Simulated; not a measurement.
Structures of LiAlH4: which is lowest?

Plane-wave DFT with scalar-relativistic PAW potentials, cutoff 420 eV, Γ-centred meshes chosen by cell and gap, Gaussian smearing with energies taken to zero width. Every cell was relaxed (cell and atoms) in a run of its own, within the symmetry of its start. Functional: PBE.

Relaxed structures (starts from databases or built by putting these elements on another compound's sites):
A. I-4, 6 atoms in the computed cell, a = 5.173 Å, c = 7.385 Å; sites (symmetry × multiplicity) Li -4.. × 2, Al -4.. × 2, H 1 × 8; start: built
B. P4/nbm, 12 atoms in the computed cell, a = 4.266 Å, c = 4.958 Å; sites (symmetry × multiplicity) Li 422 × 2, Al 422 × 2, H ..m × 8; start: built

Task: Rank them by energy. Could pressure change the order?

Result:
```csv
structure,group,E − E(lowest) (meV/atom),V (Å³/atom),gap on mesh (eV)
A,I-4,0.0,16.47,5.46
B,P4/nbm,256,7.52,0.00
```

A is lowest, 256 meV/atom under B. B is denser by 8.95 Å³/atom, so pressure favours it: ΔE/ΔV, with ΔE in eV and 1 eV/Å³ = 160.2 GPa, gives about 4.6 GPa for equal enthalpy if both cells were rigid, a rough figure since the two compress differently. Other structures may lie lower than all of these, and vibrations aren't counted.

Of two timed runs behind this (PBE cell relaxation; inputs of 6 to 12 atoms), the shorter needed 8.3 s of wall time and the longer 61 s, on one thread of Arm Neoverse V2. Launch command: `dft run input.yaml --threads 1 --pin off --max-ram 2560MiB --backend cpu --events-out ev --progress --plain --runs-dir out`. The hosts were shared with other jobs. The program was a development build.
